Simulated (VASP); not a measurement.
The system is MgCd2Te3.

```
Mg Cd Te
1.0
     3.01367    1.73994    5.32400
    -3.01367    1.73994    5.32400
     0.00000   -3.47989    5.32400
Mg Cd Te
1 2 3
Direct
  0.00000 0.00000 0.00000
  0.61741 0.61741 0.61741
  0.38259 0.38259 0.38259
  0.50000 0.00000 0.00000
  0.00000 0.50000 0.00000
  0.00000 0.00000 0.50000
```

The cell was built by a generator and needn't be a form met in nature.

```yaml
Program: VASP 6.6.1
Task: relaxation of cell and atoms
Functional: PBE
Potentials_or_basis: VASP PAW PBE potentials, release 64 (Mg, Cd, Te)
Cutoff: 520 eV
k_mesh: 3 × 3 × 3
Occupations: gaussian, width 0.15 eV
Spin: no spin polarisation
```

At the start: pressure 4.8 GPa; volume 27.92 Å³/atom.

Question: How do energy, volume and symmetry change on relaxing?

Answer: Over 20 steps the energy falls by 395.2 meV/atom and the volume is 29.72 Å³/atom (+6.5 %); space group R-3m (No. 166, to 0.05 Å).

Step by step:
| step | energy change (eV) | largest force (eV/Å) | pressure (GPa) | volume (Å³) |
| --- | --- | --- | --- | --- |
| 1 | 0.0000 | 0.2825 | 4.84 | 167.50 |
| 2 | -0.5773 | 0.0916 | -0.74 | 188.44 |
| 3 | -0.5889 | 0.0539 | -1.68 | 194.54 |
| 4 | -0.7800 | 0.0047 | -1.34 | 189.32 |
| 5 | -1.5413 | 0.2077 | 0.40 | 172.11 |
| 6 | 2.1465 | 5.4561 | 31.82 | 130.52 |
| 7 | -1.8158 | 0.1184 | 1.69 | 165.83 |
| 8 | -1.8722 | 0.1211 | 6.79 | 153.77 |
| 9 | -1.9430 | 0.0309 | 4.34 | 158.65 |
| 10 | -1.9412 | 0.0056 | 5.24 | 157.42 |
| 11 | -1.9936 | 0.0368 | 5.26 | 157.49 |
| 12 | -2.0278 | 0.3290 | 5.92 | 157.46 |
| 13 | -2.1231 | 0.3131 | 5.00 | 160.34 |
| 14 | -2.3088 | 0.2483 | 2.07 | 169.19 |
| 15 | -2.3236 | 0.1536 | -1.43 | 187.78 |
| 16 | -2.3671 | 0.1926 | -0.25 | 179.40 |
| 17 | -2.3668 | 0.2021 | 0.30 | 177.68 |
| 18 | -2.3674 | 0.1931 | -0.02 | 178.49 |
| 19 | -2.3687 | 0.1359 | 0.05 | 178.45 |
| 20 | -2.3711 | 0.0434 | 0.01 | 178.34 |

Final structure:
```cif
data_structure
_symmetry_space_group_name_H-M 'P 1'
_symmetry_Int_Tables_number 1
_cell_length_a 5.6830
_cell_length_b 5.6830
_cell_length_c 5.6830
_cell_angle_alpha 81.748
_cell_angle_beta 81.748
_cell_angle_gamma 81.748
_cell_volume 178.34
loop_
_atom_site_label
_atom_site_type_symbol
_atom_site_fract_x
_atom_site_fract_y
_atom_site_fract_z
_atom_site_occupancy
Mg1 Mg 0.00000 0.00000 0.00000 1
Cd1 Cd 0.62330 0.62330 0.62330 1
Cd2 Cd 0.37670 0.37670 0.37670 1
Te1 Te 0.50000 0.00000 0.00000 1
Te2 Te 0.00000 0.50000 0.00000 1
Te3 Te 0.00000 0.00000 0.50000 1
```

Caveat: the k mesh is coarse (spacing up to 0.42 Å⁻¹), so the values aren't converged.

The PBE cell relaxation behind this (6 atoms in its input) took 4.6 min of wall time on one MPI rank of Intel Xeon Platinum 8259CL (Skylake/Cascade Lake). Command: `mpirun -np 1 vasp_std > vasp.out`. The host was shared with other jobs, which can slow a run.
